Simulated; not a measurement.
# What DFT gives for Sc2Co

```
CELL_PARAMETERS angstrom
-3.32284 3.19043 2.68983
3.37237 -3.36330 2.94227
3.24708 3.28754 -2.88605
ATOMIC_POSITIONS crystal
Co 0.24636 0.24907 0.02775
Co 0.73289 0.76347 0.99822
Sc 0.72587 0.18925 0.86439
Sc 0.15795 0.30510 0.50324
Sc 0.30625 0.81717 0.15681
Sc 0.85178 0.67678 0.48595
```

Level: PBE, no spin polarisation; 420 eV; 5×4×4 (shifted by 0.5, 0, 0.5 steps) mesh; fermi-dirac occupations (width 0.1 eV); the program, fixed geometry.

Is the cell too large or too small?

The pressure is -5.1 GPa (compression positive), so with the atoms held at these fractions the cell would first shrink; the forces are large, so a full relaxation may end otherwise. The principal stresses -6.7, -6.4, -2.2 GPa differ, so its shape would change too.

What is the formation energy?

-0.16 eV an atom against the elements' usual phases (free molecules for gases, crystals otherwise, with no correction for O₂ or N₂), so it is bound against them; other compounds may still compete. Relaxing would lower it.

Which atom feels the largest force, and which way?

The largest is on Sc3: 1.19 eV/Å, components (0.08, -0.49, -1.08). It makes 140° with the line to a nearest neighbour, Co1 at 2.49 Å, pointing away from it.

Metal or insulator?

It is a metal, with about 7.6 states/eV a cell as the mean within 0.25 eV of the Fermi level, mostly Sc d (66 %) and Co d (18 %).

What do density and ELF say about some of the short contacts?

Co–Sc at 2.49 Å: least valence density 0.31 e/Å³ and ELF 0.15 there. Co–Co at 2.73 Å: least valence density 0.27 e/Å³ and ELF 0.42 there. Sc–Sc at 2.89 Å: least valence density 0.13 e/Å³ and ELF 0.09 there. Both are smooth PAW fields, read partly inside the augmentation spheres.

Origin: a strained cell with displaced atoms, so it need not be a known compound. Caveats: no spin polarisation, so a magnetic state may lie lower; the k mesh is coarse if the cell is a metal.

The run behind this (6 atoms in its input) needed 29 s (wall time) on 2 threads (processor not recorded). The program was a development build.
